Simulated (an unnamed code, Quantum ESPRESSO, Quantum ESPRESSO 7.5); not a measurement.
## Ni(111), 4 layers, one monolayer of N on fcc sites against a metal electrode

How does the Fermi level of Ni(111), 4 layers, one monolayer of N on fcc sites move as charge is added against a counter-electrode?

Main program and level: Quantum ESPRESSO 7.5; plane-wave DFT, PBE, GBRV ultrasoft pseudopotentials (geometry by the unnamed code with PAW datasets; geometry under PBE).

### 1. The structure

The cell holds 5 atoms: 4 Ni and 1 N. Cell: a = 2.489 Å, b = 2.489 Å, c = 24.097 Å, α = 90.0°, β = 90.0°, γ = 60.0°. It derives from Ni. Vacuum lies along c.

### 2. Relaxation with the unnamed code

The geometry comes first, from a plane-wave PAW code, so that the later runs on this slab share one structure.

input.yaml reads:

```yaml
crystal:
  lattice:
    - [2.4890158698, 0.0, 0.0]
    - [1.2445079349, 2.1555509736, 0.0]
    - [0.0, 0.0, 24.0968188426]
  atoms:
    - { symbol: Ni, position: [0.0, 0.0, 0.3236941793], spin: 0.7 }
    - { symbol: Ni, position: [0.3333333333, 0.3333333333, 0.4080319901], spin: 0.7 }
    - { symbol: Ni, position: [0.6666666667, 0.6666666667, 0.4923698009], spin: 0.7 }
    - { symbol: Ni, position: [0.0, 0.0, 0.5767076116], spin: 0.7 }
    - { symbol: "N", position: [0.3333333333, 0.3333333333, 0.6314084978] }
magnetization:
  spin_polarized: true
kpoints:
  mp_grid: { grid: [12, 12, 1] }
hamiltonian:
  xc: pbe
scf:
  occupations: { method: fermi_dirac, width: 0.1 }
  convergence: { dr2_threshold: 1.0e-08 }
efield:
  axis: 3
  dipole_correction: true
  ramp_position: 0.97
  ramp_width: 0.04
relax:
  f_tol: 0.01
  constraints: [{ sites: [0, 1] }]
output:
  write_potential: true
  write_density: true
  volumetric_format: npy
```

Command:

```console
$ dft run input.yaml --threads 4 --pin off --max-ram 8192MiB --backend cpu --events-out ev --progress --plain --runs-dir out
```

Numbers of over 12 decimals in the logs are rounded to 6 here.

What it wrote:

```text
Engine: dft, aarch64-unknown-linux-gnu
Pseudopotentials: kind: paw
Pseudopotential: Ni, paw, valence charge 18, recommended cutoff 420 eV (normal), Ni.paw
Pseudopotential: N, paw, valence charge 5, recommended cutoff 420 eV (normal), N.paw
Functional definition: PBE
  parameter kappa = 0.804
  parameter beta = 0.066725
  exchange = pbe_x(kappa = kappa, mu = beta*pi^2/3)
  correlation = pbe_c(beta = beta)
Crystal: 5 atoms, lattice volume = 129.284 Å³
Basis set: ecut = 420 eV, 2439 PW (Γ), exchange–correlation on 36×36×324 points (8 copies of the dense FFT grid, shifted against one another)
Bands: 48, of which v1, the nominal top of the filled ones, is band 39 counted from 1 (38 counted from 0)
Symmetry: 6 space group operations
k-points: 19 of 144 (time reversal used)
Non-local potential: Ni, projectors of the file, l = 0: 3, l = 1: 2, l = 2: 3, l = 3: 1
Non-local potential: N, projectors of the file, l = 0: 2, l = 1: 2, l = 2: 1
PAW form: soft (Blöchl's): semilocal exchange-correlation on the pseudo side does not see the compensation charge
PAW one-centre angular grid: Ni, 590 points (default); XC on 64 Gauss nodes
PAW one-centre angular grid: N, 110 points (default); XC on 64 Gauss nodes
Initial density: superposition of atomic densities (neutral atoms: chi_scale 0, normalization atom)
Starting moments: Σ|m| = 2.8 μB on 4 of 5 sites
Initial wavefunctions: pseudopotential atomic-orbital guess
Functional: x = pbe(κ = 0.804, μ = 0.219515), c = pbe(β = 0.066725)
SCF iter   1: F=—  HF=-23737.323666 eV  |F-HF|=—  |Δ(HF+E_count)|=         —  Δρ=4.33e-2 (↑3.69e-2 ↓4.33e-2)  dr2=9.21e0  dr2_m=2.21e-1  M=2.731 μB ∫|m|=2.953 μB  β_m=1.00  ethr=3.10e-3  p=-0.000 e·Å  D=-7.68e-6 V/Å  ΔV_dip=0.00 eV  dr2_dipole=2.19e0  V_vac-E_F(+/−)=7.42/7.42 eV  ⟨swp⟩=10.6  Hψ=9197  notcnv=0  defer=20
Mixer restart at iter 1: flushing history
efield: sawtooth ramp at fractional position 0.9700 (set: `efield.ramp_position`, or a place that a band, a saddle search or an elastic batch's reference lends), width 0.0400; the density the first Hamiltonian is built on has a dipole p = -0.000 e·Å; the dipole correction subtracts the counter field D = -7.68e-6 V/Å, which shifts the + side's vacuum level by +0.00 eV against the − side's; the planar-averaged density in the ramp window peaks in size at 7.9e-6 e/Å³
preconditioner: auto → LDOS  [metal: Δε(μ)=0.017 eV  Ē_g=7.659 eV  σ=0.100 eV  W_gap=0.04  n_scr=18 (ndim 8)  ℏωp=21.9 eV  f_vac=0.570  D(μ)=7.63/eV (n_scr^D=90)]
spin=Collinear: LDOS preconditioning applied to the charge; magnetization (m = ρ↑ − ρ↓) channel mixes plain (no charge-response kernel on spin).
SCF iter   2: F=—  HF=-23737.284331 eV  |F-HF|=—  |Δ(HF+E_count)|=   3.93e-2  Δρ=2.15e-2 (↑2.15e-2 ↓1.80e-2)  dr2=4.25e0  dr2_m=2.37e-2  M=2.591 μB ∫|m|=2.975 μB  β_m=0.34  ethr=3.10e-3  p=-0.022 e·Å  D=-3.13e-2 V/Å  ΔV_dip=0.75 eV  dr2_dipole=1.33e0  V_vac-E_F(+/−)=7.35/6.59 eV  ⟨swp⟩=2.9  Hψ=3084  notcnv=0  defer=32
density mixer auto → msr1: a metal under ldos (density of states about μ 3.36 of a free-electron gas's, 18 screened modes)
SCF iter   3: F=—  HF=-23738.708739 eV  |F-HF|=—  |Δ(HF+E_count)|=    1.42e0  Δρ=1.29e-2 (↑1.29e-2 ↓8.57e-3)  dr2=1.31e0  dr2_m=4.36e-2  M=2.455 μB ∫|m|=2.933 μB  β_m=0.38  ethr=3.10e-3  p=-0.044 e·Å  D=-6.10e-2 V/Å  ΔV_dip=1.47 eV  dr2_dipole=4.48e-1  V_vac-E_F(+/−)=7.41/5.94 eV  ⟨swp⟩=3.0  Hψ=2437  notcnv=0  defer=33
SCF iter   4: F=—  HF=-23739.611358 eV  |F-HF|=—  |Δ(HF+E_count)|=   9.03e-1  Δρ=1.13e-2 (↑6.94e-3 ↓1.13e-2)  dr2=8.87e-2  dr2_m=9.24e-2  M=2.223 μB ∫|m|=2.769 μB  β_m=0.69  ethr=1.70e-3  p=-0.062 e·Å  D=-8.72e-2 V/Å  ΔV_dip=2.10 eV  dr2_dipole=2.23e-2  V_vac-E_F(+/−)=7.46/5.36 eV  ⟨swp⟩=2.4  Hψ=2311  notcnv=0  defer=39
SCF iter   5: F=—  HF=-23739.881128 eV  |F-HF|=—  |Δ(HF+E_count)|=         —  Δρ=1.60e-2 (↑1.07e-2 ↓1.60e-2)  dr2=5.87e-2  dr2_m=2.04e-1  M=1.774 μB ∫|m|=2.234 μB  β_m=0.69  ethr=1.15e-4  p=-0.068 e·Å  D=-9.52e-2 V/Å  ΔV_dip=2.29 eV  dr2_dipole=7.38e-3  V_vac-E_F(+/−)=7.47/5.17 eV  ⟨swp⟩=2.2  Hψ=3285  notcnv=0  defer=41
SCF iter   6: F=—  HF=-23739.878429 eV  |F-HF|=—  |Δ(HF+E_count)|=   2.70e-3  Δρ=6.39e-3 (↑4.42e-3 ↓6.39e-3)  dr2=2.44e-2  dr2_m=3.17e-2  M=1.746 μB ∫|m|=2.142 μB  β_m=0.85  ethr=7.62e-5  p=-0.065 e·Å  D=-9.04e-2 V/Å  ΔV_dip=2.18 eV  dr2_dipole=7.01e-3  V_vac-E_F(+/−)=7.41/5.23 eV  ⟨swp⟩=2.2  Hψ=2693  notcnv=0  defer=41
SCF iter   7: F=—  HF=-23739.899921 eV  |F-HF|=—  |Δ(HF+E_count)|=   2.15e-2  Δρ=4.32e-3 (↑4.32e-3 ↓4.12e-3)  dr2=8.83e-2  dr2_m=3.16e-3  M=1.642 μB ∫|m|=2.027 μB  β_m=0.63  ethr=3.17e-5  p=-0.073 e·Å  D=-1.02e-1 V/Å  ΔV_dip=2.46 eV  dr2_dipole=2.27e-2  V_vac-E_F(+/−)=7.45/4.99 eV  ⟨swp⟩=2.7  Hψ=3713  notcnv=0  defer=42
SCF iter   8: F=—  HF=-23739.889489 eV  |F-HF|=—  |Δ(HF+E_count)|=   1.04e-2  Δρ=1.22e-3 (↑9.74e-4 ↓1.22e-3)  dr2=2.52e-3  dr2_m=4.76e-4  M=1.657 μB ∫|m|=2.030 μB  β_m=0.54  ethr=3.17e-5  p=-0.068 e·Å  D=-9.54e-2 V/Å  ΔV_dip=2.30 eV  dr2_dipole=1.08e-5  V_vac-E_F(+/−)=7.41/5.11 eV  ⟨swp⟩=2.6  Hψ=3896  notcnv=0  defer=43
SCF iter   9: F=—  HF=-23739.888952 eV  |F-HF|=—  |Δ(HF+E_count)|=   5.37e-4  Δρ=4.66e-4 (↑4.19e-4 ↓4.66e-4)  dr2=1.75e-4  dr2_m=2.00e-4  M=1.665 μB ∫|m|=2.034 μB  β_m=0.75  ethr=3.28e-6  p=-0.068 e·Å  D=-9.58e-2 V/Å  ΔV_dip=2.31 eV  dr2_dipole=3.36e-5  V_vac-E_F(+/−)=7.41/5.10 eV  ⟨swp⟩=3.4  Hψ=3589  notcnv=0  defer=43
SCF iter  10: F=—  HF=-23739.889029 eV  |F-HF|=—  |Δ(HF+E_count)|=   7.75e-5  Δρ=2.62e-4 (↑2.11e-4 ↓2.62e-4)  dr2=2.63e-4  dr2_m=1.47e-5  M=1.658 μB ∫|m|=2.024 μB  β_m=0.69  ethr=2.27e-7  p=-0.069 e·Å  D=-9.64e-2 V/Å  ΔV_dip=2.32 eV  dr2_dipole=2.26e-5  V_vac-E_F(+/−)=7.41/5.08 eV  ⟨swp⟩=2.3  Hψ=3395  notcnv=0  defer=43
SCF iter  11: F=—  HF=-23739.888989 eV  |F-HF|=—  |Δ(HF+E_count)|=   3.96e-5  Δρ=1.55e-4 (↑1.38e-4 ↓1.55e-4)  dr2=6.94e-5  dr2_m=3.58e-6  M=1.656 μB ∫|m|=2.022 μB  β_m=0.60  ethr=2.27e-7  p=-0.069 e·Å  D=-9.64e-2 V/Å  ΔV_dip=2.32 eV  dr2_dipole=9.75e-7  V_vac-E_F(+/−)=7.41/5.09 eV  ⟨swp⟩=2.3  Hψ=3315  notcnv=0  defer=43
SCF iter  12: F=—  HF=-23739.888980 eV  |F-HF|=—  |Δ(HF+E_count)|=   9.93e-6  Δρ=6.11e-5 (↑5.35e-5 ↓6.11e-5)  dr2=1.57e-5  dr2_m=2.04e-6  M=1.656 μB ∫|m|=2.021 μB  β_m=0.53  ethr=9.01e-8  p=-0.069 e·Å  D=-9.65e-2 V/Å  ΔV_dip=2.32 eV  dr2_dipole=2.93e-6  V_vac-E_F(+/−)=7.41/5.09 eV  ⟨swp⟩=2.1  Hψ=2597  notcnv=0  defer=43
[...]
density mixer auto → msr1: a metal under ldos (density of states about μ 2.88 of a free-electron gas's, 18 screened modes)
SCF iter   3: F=—  HF=-23740.238192 eV  |F-HF|=—  |Δ(HF+E_count)|=   1.62e-4  Δρ=5.42e-4 (↑5.42e-4 ↓5.24e-4)  dr2=1.76e-4  dr2_m=4.18e-5  M=1.721 μB ∫|m|=2.090 μB  β_m=0.63  ethr=6.11e-7  p=-0.070 e·Å  D=-9.83e-2 V/Å  ΔV_dip=2.37 eV  dr2_dipole=5.48e-6  V_vac-E_F(+/−)=7.45/5.08 eV  ⟨swp⟩=2.0  Hψ=2377  notcnv=0  defer=52
SCF iter   4: F=—  HF=-23740.238360 eV  |F-HF|=—  |Δ(HF+E_count)|=   1.68e-4  Δρ=1.83e-4 (↑1.83e-4 ↓1.33e-4)  dr2=3.31e-5  dr2_m=1.03e-5  M=1.720 μB ∫|m|=2.089 μB  β_m=0.76  ethr=2.28e-7  p=-0.070 e·Å  D=-9.83e-2 V/Å  ΔV_dip=2.37 eV  dr2_dipole=4.43e-6  V_vac-E_F(+/−)=7.45/5.08 eV  ⟨swp⟩=2.1  Hψ=2699  notcnv=0  defer=52
SCF iter   5: F=—  HF=-23740.238390 eV  |F-HF|=—  |Δ(HF+E_count)|=   2.97e-5  Δρ=1.43e-4 (↑1.30e-4 ↓1.43e-4)  dr2=7.47e-5  dr2_m=1.19e-6  M=1.720 μB ∫|m|=2.088 μB  β_m=0.58  ethr=4.30e-8  p=-0.070 e·Å  D=-9.83e-2 V/Å  ΔV_dip=2.37 eV  dr2_dipole=7.44e-6  V_vac-E_F(+/−)=7.45/5.08 eV  ⟨swp⟩=2.4  Hψ=3389  notcnv=0  defer=52
SCF iter   6: F=—  HF=-23740.238371 eV  |F-HF|=—  |Δ(HF+E_count)|=   1.87e-5  Δρ=3.79e-5 (↑3.43e-5 ↓3.79e-5)  dr2=9.80e-7  dr2_m=1.22e-6  M=1.719 μB ∫|m|=2.088 μB  β_m=0.77  ethr=4.30e-8  p=-0.070 e·Å  D=-9.84e-2 V/Å  ΔV_dip=2.37 eV  dr2_dipole=1.70e-7  V_vac-E_F(+/−)=7.45/5.08 eV  ⟨swp⟩=3.1  Hψ=3507  notcnv=0  defer=52
SCF iter   7: F=—  HF=-23740.238372 eV  |F-HF|=—  |Δ(HF+E_count)|=   8.45e-7  Δρ=2.49e-5 (↑1.75e-5 ↓2.49e-5)  dr2=1.91e-6  dr2_m=1.50e-7  M=1.719 μB ∫|m|=2.088 μB  β_m=0.71  ethr=1.27e-9  p=-0.070 e·Å  D=-9.83e-2 V/Å  ΔV_dip=2.37 eV  dr2_dipole=3.73e-9  V_vac-E_F(+/−)=7.45/5.08 eV  ⟨swp⟩=2.9  Hψ=3643  notcnv=0  defer=52
SCF iter   8: F=—  HF=-23740.238372 eV  |F-HF|=—  |Δ(HF+E_count)|=   2.27e-7  Δρ=9.80e-6 (↑7.92e-6 ↓9.80e-6)  dr2=1.38e-7  dr2_m=4.14e-8  M=1.719 μB ∫|m|=2.087 μB  β_m=0.79  ethr=1.27e-9  p=-0.070 e·Å  D=-9.84e-2 V/Å  ΔV_dip=2.37 eV  dr2_dipole=2.62e-9  V_vac-E_F(+/−)=7.45/5.08 eV  ⟨swp⟩=2.1  Hψ=2740  notcnv=0  defer=52
SCF iter   9: F=—  HF=-23740.238372 eV  |F-HF|=—  |Δ(HF+E_count)|=   9.12e-8  Δρ=6.77e-6 (↑6.77e-6 ↓6.45e-6)  dr2=1.14e-7  dr2_m=4.11e-9  M=1.719 μB ∫|m|=2.087 μB  β_m=0.65  ethr=1.79e-10  p=-0.070 e·Å  D=-9.84e-2 V/Å  ΔV_dip=2.37 eV  dr2_dipole=3.04e-12  V_vac-E_F(+/−)=7.45/5.08 eV  ⟨swp⟩=2.7  Hψ=3480  notcnv=0  defer=52
SCF iter  10: F=—  HF=-23740.238372 eV  |F-HF|=—  |Δ(HF+E_count)|=   2.39e-8  Δρ=2.00e-6 (↑2.00e-6 ↓1.55e-6)  dr2=4.00e-8  dr2_m=2.73e-9  M=1.719 μB ∫|m|=2.087 μB  β_m=0.70  ethr=1.48e-10  p=-0.070 e·Å  D=-9.84e-2 V/Å  ΔV_dip=2.37 eV  dr2_dipole=1.35e-8  V_vac-E_F(+/−)=7.45/5.08 eV  ⟨swp⟩=2.7  Hψ=3363  notcnv=0  defer=52
SCF iter  11: F=—  HF=-23740.238372 eV  |F-HF|=—  |Δ(HF+E_count)|=   1.37e-8  Δρ=1.65e-6 (↑1.65e-6 ↓9.61e-7)  dr2=2.12e-8  dr2_m=1.76e-9  M=1.719 μB ∫|m|=2.087 μB  β_m=0.75  ethr=5.20e-11  p=-0.070 e·Å  D=-9.84e-2 V/Å  ΔV_dip=2.37 eV  dr2_dipole=5.65e-9  V_vac-E_F(+/−)=7.45/5.08 eV  ⟨swp⟩=1.5  Hψ=2045  notcnv=0  defer=52
SCF iter  12: F=—  HF=-23740.238372 eV  |F-HF|=—  |Δ(HF+E_count)|=   4.59e-9  Δρ=9.58e-7 (↑3.02e-7 ↓9.58e-7)  dr2=2.68e-9  dr2_m=2.72e-10  M=1.719 μB ∫|m|=2.087 μB  β_m=0.72  ethr=2.75e-11  p=-0.070 e·Å  D=-9.84e-2 V/Å  ΔV_dip=2.37 eV  dr2_dipole=2.11e-10  V_vac-E_F(+/−)=7.45/5.08 eV  ⟨swp⟩=2.1  Hψ=2446  notcnv=0  defer=52
SCF iter  13: F=-23740.238372 eV  HF=-23740.238372 eV  |F-HF|=1.08e-9  |Δ(HF+E_count)|=   1.15e-9  Δρ=9.59e-7 (↑6.23e-7 ↓9.59e-7)  dr2=2.28e-9  dr2_m=6.74e-11  M=1.719 μB ∫|m|=2.087 μB  ethr=3.48e-12  p=-0.070 e·Å  D=-9.84e-2 V/Å  ΔV_dip=2.37 eV  dr2_dipole=9.68e-12  V_vac-E_F(+/−)=7.45/5.08 eV  ⟨swp⟩=6.8  Hψ=12229  notcnv=0
SCF 5 converged in 13 iterations: F = -23740.238372 eV  dr2 = 2.28e-9
relax step   5: F+E_penalty+E_count = -23740.23837164 eV  Δ(F+E_penalty+E_count) = -1.345e-3 eV  max|allowed force component| = 3.777e-3 eV/Å  Δτ_max = 0.0181 Å  (13 SCF iters, accepted)
NSCF: frozen V_eff on 19 k-points
the band table was solved once a step of the walk had ended and its energy, with any forces and stress, was formed, with the checks that follow a solve (9495 applications of the Hamiltonian). They found nothing against the state; the energy, forces and stress were not computed again (output.eigenvalues in the input reference)
WARN: The output density's exchange-correlation potential varies sharply where the density is thin. Do not read a vacuum level from v_tot or v_xc, or from such a field of the output density. On a cell that repeats whose density bears no net charge and no dipole along the vacuum's axis use v_es (v_loc + v_h of the components); under efield.dipole_correction with no amplitude use v_es + v_field, which holds any externa [...]
SCF converged after 13 iterations
Magnetization: 1.7188 μB (39.3594 up, 37.6406 down)
Absolute magnetization: 2.0985 μB (∫|ρ↑−ρ↓|, with the PAW one-centre terms)
Spin contamination: 0.0695 ħ² per cell (⟨S²⟩ above its minimum at these occupations)
Per-site moments (μB) at R_I (Å): [(0.705310, 1.026719), (0.676327, 1.024133), (0.497917, 1.024133), (-0.00382076, 0.746693), (-0.025776, 0.746693)]
Free energy (F): -23740.238372 eV
Harris-Foulkes:  -23740.238372 eV  (|F-HF|=1.08e-9)
Internal energy: -23740.038217 eV  (E = F + TS)
E sigma→0 (E₀):  -23740.138294 eV
Entropy (-TS):   -0.200155 eV (-40.031 meV/atom)
Fermi energy:    2.747713 eV
Dipole field:    D = -0.098352 V/Å  (p = -0.070269 e·Å, saw-weighted, corrected)
Work function:   Φ+ = 7.4529 eV   Φ− = 5.0830 eV
Levels:          The Fermi level and band energies are counted from a zero that moves with the ramp; work functions are not
--- Per-component energies (eV) ---
  E_band       = -2287.105175
  E_kinetic    = 1253.995812
  E_local      = -180285.931911  (includes V_loc(G=0)·N_el)
  E_nonlocal   = 2587.106908
  E_hartree    = 88393.902884
  E_xc         = -397.884373
  E_vxc        = -511.821924  (∫ρ·V_xc dr)
  E_paw        = -6642.176318  (= ΣΔE_a)
  E_vpaw       = -2113.260976  (= ΣTr[D̂ρ^β])
  E_aug_tail   = 0.002203  (compensation charges beyond the density's cutoff)
  E_efield     = 0.003456  (sawtooth field / dipole correction)
  E_vefield    = -4.995145  (∫n·V_field dr)
  E_ewald      = 71350.943121
  E_smearing   = -0.200155  (= −TS)
  E_closure    = -0.000000  (closes the sum)
  Σ components = -23740.238372   (vs F -23740.238372, Δ=0.00e0)
--- Forces (eV/Å), atoms counted from 1 ---
  atom   1  Ni    -0.00000000    -0.00000000     0.15482173
  atom   2  Ni    -0.00000000     0.00000000    -0.15273138
  atom   3  Ni     0.00000000    -0.00000000     0.00369605
  atom   4  Ni     0.00000000    -0.00000000    -0.00377736
  atom   5  N      0.00000000    -0.00000000    -0.00200055
  max |Σ_I F_I| component: 8.50e-6 eV/Å
--- Band table (eV; the first three rows and the last of 38) ---
  k-point 0 ↑: bands = [... 35 lower, 1.5434, 1.8360, 1.8360, 2.1279, 2.1279, 2.1614, 2.7284, 5.6633, ... 5 higher]
  k-point 1 ↑: bands = [... 35 lower, 1.5067, 1.5927, 1.8395, 2.0093, 2.1321, 2.4239, 3.4293, 5.3571, ... 5 higher]
  k-point 2 ↑: bands = [... 35 lower, 1.4673, 1.5394, 1.8318, 2.1238, 2.1421, 2.8783, 4.4121, 4.9342, ... 5 higher]
  k-point 18 ↓: bands = [... 35 lower, 2.2556, 2.7561, 2.8208, 3.0477, 4.2321, 7.7296, 8.0686, 8.4794, ... 5 higher]
--- Relaxed structure (5 steps of the walk, 5 accepted, 0 SCFs on fresh bases) ---
  F+E_penalty+E_count = -23740.23837164 eV   max|allowed force component| = 3.777e-3 eV/Å
  atoms:
    - { symbol: Ni, position: [-1.4802973661453342e-17, -1.4802973661453345e-17, 0.3236941793] }
    - { symbol: Ni, position: [0.333333, 0.333333, 0.4080319901] }
    - { symbol: Ni, position: [0.666667, 0.666667, 0.492051] }
    - { symbol: Ni, position: [-1.4802973661453342e-17, -1.4802973661453345e-17, 0.581000] }
    - { symbol: N, position: [0.333333, 0.333333, 0.626680] }
```

Elapsed: 48 s, on 4 threads of Arm Neoverse V2, shared host; peak memory 0.54 GiB; 3.1 min of CPU time.

The steps of the relaxation:

```csv
step,energy less that of the first step (eV),largest force component (eV/Å)
1,0.0000,3.1062
2,-0.1766,2.3415
3,-0.3246,0.8918
4,-0.3480,0.1261
5,-0.3494,0.0038
```

The atoms that moved most (Å):

```csv
atom,dx,dy,dz,length
N5,0.000,0.000,-0.114,0.114
Ni4,0.000,0.000,0.103,0.103
Ni3,0.000,0.000,-0.008,0.008
```

The relaxed structure:

```xyz
5
Lattice="2.4890 0.0000 0.0000 1.2445 2.1556 0.0000 0.0000 0.0000 24.0968" Properties=species:S:1:pos:R:3
Ni    0.0000    0.0000    7.8000
Ni    1.2445    0.7185    9.8323
Ni    2.4890    1.4370   11.8569
Ni    0.0000    0.0000   14.0003
N     1.2445    0.7185   15.1010
```

The relaxation lowers the energy by 70 meV an atom. Held were the atoms numbered 1 and 2; the forces quoted are those on the free ones.

Numbers from this step:

| Property | Result |
| --- | --- |
| free energy | -23740.2384 eV |
| energy at zero smearing | -23740.1383 eV |
| smearing term TS | 0.2002 eV |
| Fermi energy | 2.748 eV |
| magnetization | 1.719 μB |
| absolute magnetization | 2.098 μB |
| site moments | 0.7053, 0.6763, 0.4979, -0.003821, -0.02578 μB |
| symmetry operations | 6 |
| work function of the upper face | 7.453 eV |
| work function of the lower face | 5.083 eV |
| dipole along the normal | -0.07027 e·Å |

[end of part 1 of 7]

[Logs are printed without paths, hosts, clocks, repeated set-up lines and the standing remarks that a program may print on its own settings, such as how far it seeks lower states.]

[Hosts, paths, dates, database ids (printed as entryN), source tags and the programs' standing remarks are cut or masked in the printed files.]

[Maps of the electrostatic potential energy from the unnamed code leave out the sawtooth potential of an applied field or a dipole correction, so their vacuum need not be flat; planar profiles and work functions include it.]
